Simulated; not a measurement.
**Ag started in the widest void in rocksalt MgO, 65 atoms, charge 0**

Method: DFT, PBEsol, PAW, plane waves.

Command:

```sh
dft run in.yaml --threads 8 --pin off --max-ram 118750MiB --runs-dir r --events-out ev --progress --plain --backend cuda --devices 0, --max-vram 170GiB
```

The input less its lattice and atoms (starting moments on atoms near the defect: 1 μB in all):

```yaml
crystal:
  symmetry: { detect: false }
kpoints:
  mp_grid: { grid: [1, 1, 1], shift: [0.25, 0.25, 0.25] }
hamiltonian:
  xc: pbesol
magnetization:
  spin_polarized: true
scf:
  occupations: { method: fermi_dirac, width: 0.01 }
relax:
  f_tol: 0.03
  max_steps: 80
  escape_saddle: false
  adjacent_minimum: "off"
output:
  forces: true
  eigenvalues: true
  populations: true
```

Start:

```xyz
65
Lattice="8.4288 0.0000 0.0000 0.0000 8.4288 0.0000 0.0000 0.0000 8.4288" Properties=species:S:1:pos:R:3 pbc="T T T"
O     2.1404    8.3991    8.4222
O     2.1427    8.4160    4.2009
O     2.1010    4.2177    0.0287
O     2.1276    4.2683    4.2564
O     6.3220    0.0041    0.0051
O     6.3474    0.0248    4.1897
O     6.3358    4.2246    8.4034
O     6.3071    4.2134    4.1781
O     0.0229    2.1114    8.3885
O     0.0368    2.1212    4.2121
O     0.0226    6.3214    0.0110
O     8.4274    6.3370    4.2175
O     4.2216    2.1477    8.4204
O     4.2133    2.1169    4.2019
O     4.2292    6.3081    8.4276
O     4.2189    6.3189    4.2365
O     8.4164    8.4147    2.0895
O     8.4172    8.4081    6.3020
O     8.4066    4.1952    2.1073
O     0.0065    4.1804    6.3351
O     4.2277    0.0076    2.1067
O     4.2481    8.4141    6.2836
O     4.2136    4.2510    2.0920
O     4.2107    4.2173    6.2977
O     2.0524    2.0997    2.1132
O     2.0896    2.0779    6.3398
O     2.0948    6.3364    2.1400
O     2.1080    6.3213    6.3485
O     6.3273    2.1162    2.1281
O     6.2974    2.1167    6.3249
O     6.2936    6.3003    2.1182
O     6.3490    6.3225    6.3145
Mg    8.4187    8.4279    8.3801
Mg    0.0076    0.0173    4.2385
Mg    0.0173    4.2547    8.4172
Mg    8.4245    4.2005    4.2070
Mg    4.1883    0.0160    8.4125
Mg    4.1917    8.4081    4.1987
Mg    4.2425    4.2331    0.0084
Mg    4.1914    4.2142    4.2318
Mg    2.1074    2.1270    8.4123
Mg    2.0837    2.0816    4.2068
Mg    2.1033    6.3362    0.0460
Mg    2.1353    6.3378    4.2205
Mg    6.3256    2.0646    0.0098
Mg    6.3103    2.1261    4.1784
Mg    6.3259    6.2966    8.4277
Mg    6.3316    6.3286    4.1957
Mg    2.1023    8.3967    2.1178
Mg    2.1031    0.0091    6.3260
Mg    2.1152    4.2310    2.0726
Mg    2.1388    4.1805    6.3201
Mg    6.2641    8.4238    2.0957
Mg    6.2930    8.3773    6.3430
Mg    6.3386    4.2269    2.1201
Mg    6.3471    4.2246    6.3419
Mg    0.0327    2.1311    2.0845
Mg    8.4023    2.1396    6.2994
Mg    0.0393    6.3555    2.0783
Mg    0.0236    6.3134    6.2979
Mg    4.2313    2.0941    2.1224
Mg    4.1911    2.0995    6.2838
Mg    4.2035    6.2886    2.1231
Mg    4.2184    6.3082    6.3224
Ag    3.1855    3.1628    3.1619
```

Steps:

```csv
step,energy less the first (eV),largest force component (eV/Å)
start,0.000,9.553
1,-10.386,3.724
2,-14.414,0.907
3,-14.801,0.148
4,-14.809,0.025
```

A structure on the way, about -14.41 eV from the start:

```
O Mg Ag
1.0
     8.42881    0.00000    0.00000
     0.00000    8.42881    0.00000
     0.00000    0.00000    8.42881
O Mg Ag
32 32 1
Cartesian
  2.1265 8.4145 8.4159
  2.1002 8.3655 4.2277
  2.0756 4.2354 8.3591
  2.0091 4.3871 4.3845
  6.3234 0.0053 8.4284
  6.3356 8.4218 4.2034
  6.3341 4.2196 8.4116
  6.3727 4.2332 4.2224
  8.4221 2.1038 8.4092
  8.3763 2.0874 4.2442
  0.0037 6.3202 0.0041
  8.4190 6.3287 4.2111
  4.2382 2.0907 8.3851
  4.3656 1.9706 4.3413
  4.2162 6.3308 8.4119
  4.2386 6.3804 4.2413
  8.4177 8.4113 2.1050
  0.0035 8.4229 6.3203
  8.3830 4.2272 2.0854
  8.4212 4.2045 6.3274
  4.2520 8.3687 2.0866
  4.2267 8.4222 6.3281
  4.3405 4.3846 1.9485
  4.2319 4.2418 6.3845
  1.9275 1.9498 1.9751
  2.0951 2.0767 6.3659
  2.0827 6.3792 2.0810
  2.1081 6.3435 6.3328
  6.3842 2.0885 2.0897
  6.3294 2.1167 6.3317
  6.3317 6.3282 2.1077
  6.3302 6.3252 6.3175
  8.4261 0.0048 8.4210
  8.3808 8.3925 4.2227
  8.3952 4.2238 8.3873
  8.4219 4.2277 4.2234
  4.2026 8.3955 8.3929
  4.2266 8.4014 4.2361
  4.2462 4.2331 8.4025
  4.4070 4.4288 4.4483
  2.0853 2.0965 8.4021
  1.8831 1.8600 4.4033
  2.1064 6.3635 8.3865
  2.0960 6.3509 4.2277
  6.3566 2.0978 8.3916
  6.3503 2.0911 4.2203
  6.3161 6.3119 0.0013
  6.3601 6.3515 4.2012
  2.0825 8.4001 2.0878
  2.1088 8.4042 6.3572
  1.9037 4.4349 1.8557
  2.1016 4.2301 6.3476
  6.3534 8.3863 2.1076
  6.3100 8.4189 6.3196
  6.3508 4.2429 2.1004
  6.3606 4.2159 6.3575
  8.3974 2.0925 2.0772
  8.3886 2.1248 6.3519
  8.4073 6.3700 2.1013
  0.0135 6.3195 6.3021
  4.4606 1.8712 1.9089
  4.2420 2.0887 6.3410
  4.2408 6.3476 2.0868
  4.2097 6.3563 6.3537
  3.1693 3.1572 3.1460
```

End:

```
O Mg Ag
1.0
     8.42881    0.00000    0.00000
     0.00000    8.42881    0.00000
     0.00000    0.00000    8.42881
O Mg Ag
32 32 1
Direct
  0.25037 0.99676 0.99644
  0.24718 0.99257 0.50300
  0.24733 0.50350 0.99224
  0.22860 0.52325 0.52207
  0.75055 0.99989 0.99944
  0.75331 0.99686 0.49967
  0.75320 0.50020 0.99664
  0.75764 0.50336 0.50270
  0.99701 0.25013 0.99645
  0.99284 0.24688 0.50299
  0.00014 0.75030 0.99943
  0.99710 0.75306 0.49965
  0.50375 0.24706 0.99229
  0.52341 0.22854 0.52181
  0.50044 0.75294 0.99667
  0.50363 0.75733 0.50270
  0.99716 0.99693 0.24977
  0.00009 0.99983 0.74990
  0.99316 0.50347 0.24642
  0.99725 0.50001 0.75259
  0.50372 0.99294 0.24644
  0.50028 0.99704 0.75257
  0.52191 0.52148 0.22886
  0.50359 0.50332 0.75668
  0.22733 0.22701 0.22581
  0.24718 0.24688 0.75732
  0.24732 0.75764 0.24638
  0.25022 0.75323 0.75290
  0.75788 0.24705 0.24641
  0.75344 0.24996 0.75288
  0.75333 0.75310 0.24942
  0.75052 0.75027 0.74982
  0.00028 0.00003 0.99962
  0.99432 0.99406 0.49972
  0.99461 0.50022 0.99391
  0.99812 0.50256 0.50203
  0.50047 0.99441 0.99397
  0.50281 0.99790 0.50202
  0.50278 0.50252 0.99748
  0.52988 0.52951 0.52865
  0.24808 0.24781 0.99681
  0.21902 0.21873 0.53135
  0.25034 0.75577 0.99394
  0.24811 0.75287 0.50197
  0.75597 0.25007 0.99398
  0.75314 0.24784 0.50197
  0.75044 0.75020 0.99948
  0.75574 0.75549 0.49969
  0.24804 0.99756 0.24726
  0.25032 0.99407 0.75563
  0.22036 0.53083 0.21921
  0.24808 0.50253 0.75213
  0.75596 0.99441 0.24955
  0.75038 0.99995 0.74972
  0.75281 0.50251 0.24730
  0.75574 0.50021 0.75506
  0.99783 0.24776 0.24724
  0.99431 0.25005 0.75564
  0.99461 0.75578 0.24955
  0.00022 0.75012 0.74971
  0.53097 0.22031 0.21943
  0.50280 0.24779 0.75208
  0.50277 0.75248 0.24730
  0.50048 0.75549 0.75505
  0.37293 0.37305 0.37482
```

The calculation finished and met its thresholds.

Time: 4.6 s of wall time on one NVIDIA GB200 with 8 processor threads, on a host shared with other runs; peak host memory 1.9 GiB.

Q: How much energy did the relaxation gain, and which atom moved most?

A: 14.81 eV in 4 steps, from a start with small random displacements (neighbours that lie too close to an added atom are first pushed off); atom 61 (Mg) moved 0.44 Å, the median atom 0.07 Å (drift of the whole cell removed).
